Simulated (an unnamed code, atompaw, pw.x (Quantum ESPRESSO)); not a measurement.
# From atom to crystal: PAW (atompaw) potential for Ta (Z = 73)

atompaw 4.2.0.5 input, output lines left out:

```
Ta 73
GGA-PBE scalarrelativistic loggrid 2001 logderivrange -7 5 301
6 6 5 4 0 0
6 0 1.5
6 1 0
5 2 3.5
0 0 0
c
c
c
c
v
v
c
c
c
v
v
c
c
v
c
2
3.00 2.60 2.35 2.90
n
n
y
2.5
n
custom polynom vanderbiltortho sinc
bessel
1.85
3.00
1.60
2.26
3.00
3.00
```

Atomic tests: cutoffs needed: 25 Ry and 45 Ry (the cutoffs (Ry, on a coarse ladder) from which the occupation-weighted sum of valence levels, in a spherical-Bessel basis at the reference potential, stays within 10 and 1 mRy of its value at 400 Ry); ghost test: no extra level below or beside the all-electron valence levels (s, p, d, f tested) (spherical-Bessel basis up to 400 Ry, 20 bohr box); lowest eigenvalue of the overlap operator: 0.43 (s channel).

Crystal test: bcc Ta in pw.x 7.5, no spin, 14³ k-points, Fermi–Dirac smearing 0.01 Ry, cutoffs 55/550 Ry. The reference is all-electron LAPW (unnamed code) with the same functional, mesh and smearing; V0 and B0 come from Birch–Murnaghan fits to the pressures at five volumes. Errors are pseudo minus all-electron; Δ is the rms difference of the E(V) curves that follow from these fits, minima aligned, over ±6 % about the mean V0. Mesh and smearing are coarse, so the numbers serve the comparison and aren't converged zero-temperature values; the lattice is a test structure that the element need not adopt.

All-electron: a0 = 3.321 Å (V0 = 18.31 Å³/atom), B0 = 193.2 GPa.

Problem. How far does the potential miss the all-electron equation of state?

Solution. mean pressure error (GPa): +10.33. The pressure does not cross zero within the volumes sampled, so no fit is given. The largest radius (3.00 bohr) exceeds half the bond length (2.71 bohr), so the spheres overlap, which is one possible source of error among others. This is a poor potential for the solid.

| V (Å³/atom) | P all-electron (GPa) | P pseudo (GPa) |
| --- | --- | --- |
| 17.282 | 12.43 | 24.40 |
| 17.737 | 6.48 | 17.52 |
| 18.192 | 1.22 | 11.45 |
| 18.647 | -3.44 | 6.09 |
| 19.102 | -7.57 | 1.34 |

Problem. At the middle volume, how do free energy and pressure move when the wave cutoff is lowered (ecutrho held at 550 Ry)?

Solution.

| cutoff (Ry) | shift of F (meV/atom) | shift of P (GPa) |
| --- | --- | --- |
| 25 | +200.9 | -3.42 |
| 33 | +83.1 | -1.16 |
| 44 | +23.9 | -1.04 |

Input at the middle volume:

```
&control
  calculation='scf', prefix='x', pseudo_dir='./', outdir='./tmp', tstress=.true., disk_io='none'
/
&system
  ibrav=0, nat=1, ntyp=1, ecutwfc=55, ecutrho=550, nbnd=14,
  occupations='smearing', smearing='fd', degauss=0.01
/
&electrons
  conv_thr=1e-09, mixing_beta=0.4, electron_maxstep=70
/
ATOMIC_SPECIES
Ta 1.0 Ta.UPF
CELL_PARAMETERS angstrom
  -1.65681297 1.65681297 1.65681297
  1.65681297 -1.65681297 1.65681297
  1.65681297 1.65681297 -1.65681297
ATOMIC_POSITIONS crystal
Ta 0.0000 0.0000 0.0000
K_POINTS automatic
14 14 14 0 0 0
```

```bash
pw.x < Ta.scf.in > Ta.scf.out
```

Lines of the output:

```
Message from routine setup:
     using ibrav=0 with symmetry is DISCOURAGED, use correct ibrav instead
     lattice parameter (alat)  =       5.4229  a.u.
     unit-cell volume          =     122.7657 (a.u.)^3
     number of electrons       =        13.00
     number of Kohn-Sham states=           14
     kinetic-energy cutoff     =      55.0000  Ry
     charge density cutoff     =     550.0000  Ry
     scf convergence threshold =      1.0E-09
     Exchange-correlation= SLA PW PBX PBC
     number of k points=   104  Fermi-Dirac smearing, width (Ry)=  0.0100
     iteration #  1     ecut=    55.00 Ry     beta= 0.40
     total energy              =    -727.11155746 Ry
     estimated scf accuracy    <       0.04549856 Ry
     iteration #  2     ecut=    55.00 Ry     beta= 0.40
     total energy              =    -727.11069088 Ry
     estimated scf accuracy    <       0.00759522 Ry
     iteration #  3     ecut=    55.00 Ry     beta= 0.40
     total energy              =    -727.11208692 Ry
     estimated scf accuracy    <       0.00008427 Ry
     iteration #  4     ecut=    55.00 Ry     beta= 0.40
     total energy              =    -727.11219567 Ry
     estimated scf accuracy    <       0.00000569 Ry
     iteration #  5     ecut=    55.00 Ry     beta= 0.40
     total energy              =    -727.11219703 Ry
     estimated scf accuracy    <       0.00000093 Ry
     iteration #  6     ecut=    55.00 Ry     beta= 0.40
     total energy              =    -727.11219769 Ry
     estimated scf accuracy    <       0.00000031 Ry
     iteration #  7     ecut=    55.00 Ry     beta= 0.40
     total energy              =    -727.11219768 Ry
     estimated scf accuracy    <       0.00000006 Ry
     iteration #  8     ecut=    55.00 Ry     beta= 0.40
     total energy              =    -727.11219769 Ry
     estimated scf accuracy    <          4.8E-09 Ry
     iteration #  9     ecut=    55.00 Ry     beta= 0.40
     the Fermi energy is    17.4300 ev
!    total energy              =    -727.11219769 Ry
     estimated scf accuracy    <          5.2E-10 Ry
     smearing contrib. (-TS)   =      -0.00570599 Ry
     The total energy is F=E-TS. E is the sum of the following terms:
     one-electron contribution =     -11.79871767 Ry
     hartree contribution      =      18.86753363 Ry
     xc contribution           =     -14.28584958 Ry
     ewald contribution        =     -98.21872040 Ry
     one-center paw contrib.   =    -621.67073767 Ry
     convergence has been achieved in   9 iterations
          total   stress  (Ry/bohr**3)                   (kbar)     P=      114.49
     Message from routine punch:
     Nothing written, as per user request (disk_io='none')
```

The run at the middle volume (104 k-points, 9 iterations) took about 12 s on one core of a shared host (Intel(R) Xeon(R) 6975P-C, 192 threads, 378 GiB, load 41).
